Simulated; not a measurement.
Method: DFT PBE, scalar-relativistic, plane waves, PAW. All cells share a 420 eV cutoff and Γ-centred k meshes spaced at most about 0.3 Å⁻¹ (about 0.25 or finer for metals, 2π included). No spin polarisation.

All energies are static (0 K, no zero-point motion).

Two forms of SiBr5 were relaxed alike.

A.

```yaml
crystal:
  lattice:
    - [0.00000, 5.51885, 5.51885]
    - [5.51885, 0.00000, 5.51885]
    - [5.51885, 5.51885, 0.00000]
  atoms:
    - { symbol: Si, position: [0.75000, 0.75000, 0.75000] }
    - { symbol: Br, position: [0.25000, 0.25000, 0.25000] }
    - { symbol: Br, position: [0.40317, 0.86561, 0.86561] }
    - { symbol: Br, position: [0.86561, 0.40317, 0.86561] }
    - { symbol: Br, position: [0.86561, 0.86561, 0.40317] }
    - { symbol: Br, position: [0.86561, 0.86561, 0.86561] }
```

B.

```yaml
crystal:
  lattice:
    - [8.62857, 0.00000, 0.00000]
    - [-4.31428, 7.47256, 0.00000]
    - [0.00000, 0.00000, 10.95728]
  atoms:
    - { symbol: Si, position: [0.66667, 0.33333, 0.27322] }
    - { symbol: Si, position: [0.33333, 0.66667, 0.72678] }
    - { symbol: Br, position: [0.00000, 0.00000, 0.10519] }
    - { symbol: Br, position: [0.00000, 0.00000, 0.89481] }
    - { symbol: Br, position: [0.52724, 0.47276, 0.20522] }
    - { symbol: Br, position: [0.52724, 0.05448, 0.20522] }
    - { symbol: Br, position: [0.94552, 0.47276, 0.20522] }
    - { symbol: Br, position: [0.66667, 0.33333, 0.47496] }
    - { symbol: Br, position: [0.05448, 0.52724, 0.79478] }
    - { symbol: Br, position: [0.47276, 0.52724, 0.79478] }
    - { symbol: Br, position: [0.47276, 0.94552, 0.79478] }
    - { symbol: Br, position: [0.33333, 0.66667, 0.52504] }
```

Question: Which would you expect to be lower, and how large is the difference?

Answer: B is lower, by 230 meV/atom. A has space group F-43m (No. 216), 56.0 Å³/atom and no gap on its mesh; B has space group P-3m1 (No. 164), 58.9 Å³/atom and a gap of 2.14 eV. Counting Br atoms around Si (those within 1.25 times the shortest such distance or 1.15 times the sum of covalent radii, 1.27 where that leaves under three), A and B both have Si 4. B holds Br–Br pairs (shortest 2.31 Å); in A the shortest Br–Br distance is 3.61 Å. Both come from invented guesses.

Weakly bound directions are ill-defined at this level, which has no dispersion term (F-43m, P-3m1), and this can change margins and order among such cells. Kohn–Sham gaps at this level usually fall short of measured ones. In F-43m an odd number of electrons in the primitive cell allows no gap without spin; a larger cell or a magnetic state could open one. Cells relaxed within their symmetry can be saddle points.
